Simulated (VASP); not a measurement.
Input of a VASP 6.6.1 run:

The input POSCAR:

```
H3C3Cl                                  
1.0
   14.5438257926      0.0000000000      0.0000000000
    0.0000000000     15.0438257926      0.0000000000
    0.0000000000      0.0000000000     15.5438257926
  C               Cl              H             
     3     1     3
Selective dynamics
Direct
     0.5747489788000024    0.4197757299000031    0.5307713942999968   F   F   F
     0.5194940365829439    0.4759317160596336    0.5099616349806922   T   T   T
     0.4530978380196203    0.5425098189856398    0.4852682466343077   T   T   T
     0.5070640420755060    0.6450796838036741    0.4511122269732024   T   T   T
     0.6242294279020585    0.3705885341518627    0.5490070062565697   T   T   T
     0.4077176075263048    0.5598839423940642    0.5391682950567935   T   T   T
     0.4107684839035208    0.5199255523886261    0.4310079962448125   T   T   T
```

File INCAR.step1:

```
ALGO = Normal
EDIFF = 1E-5
ENCUT = 400
GGA = PE
ISIF = 2
ISMEAR = 0
ISYM = 0
LASPH = True
LCHARG = False
LREAL = False
LWAVE = True
NBANDS = 20
NELM = 80
PREC = Accurate
SIGMA = 0.01
TIME = 0.4
```

Contents of INCAR.step2:

```
ALGO = Damped
EDIFF = 1E-7
ENCUT = 400
GGA = PE
HFSCREEN = 0.2
ISIF = 2
ISMEAR = 0
ISTART = 1
ISYM = 0
IVDW = 12
LASPH = True
LCHARG = False
LHFCALC = True
LREAL = False
LWAVE = False
NBANDS = 20
NELM = 80
PREC = Accurate
PRECFOCK = Fast
SIGMA = 0.01
TIME = 0.4
VDW_A1 = 0.383
VDW_A2 = 5.685
VDW_S6 = 1.0
VDW_S8 = 2.31
```

File KPOINTS:

```
k-points
0
Gamma
  1 1 1
```

Potentials or basis: VASP PAW PBE potentials, release 64 (C, Cl, H).

Command:

```bash
$ cat potpaw_PBE.64/C/POTCAR potpaw_PBE.64/Cl/POTCAR potpaw_PBE.64/H/POTCAR > POTCAR
$ cp INCAR.step1 INCAR
$ mpirun -np 4 vasp_gam > vasp.out
$ cp INCAR.step2 INCAR
$ mpirun -np 4 vasp_gam > vasp.out
```

(1) What does it give for the gap between the frontier levels?

(2) What does it give for the dispersion energy per atom?

(3) Estimate the largest force.

Answers

(1) 6.72 eV.

(2) -0.012 eV.

(3) 1.008 eV/Å.

Caveat: the standard files for N, O and F lose accuracy on very short bonds; the PAW data sets were made with another functional, which shifts forces and pressure a little.

Timing: the HSE06+D3(BJ) single point behind this (7 atoms in its input) took 1.7 min on 4 MPI ranks of Intel Xeon 6975P-C (Granite Rapids). The host was shared with other jobs, which can slow a run.
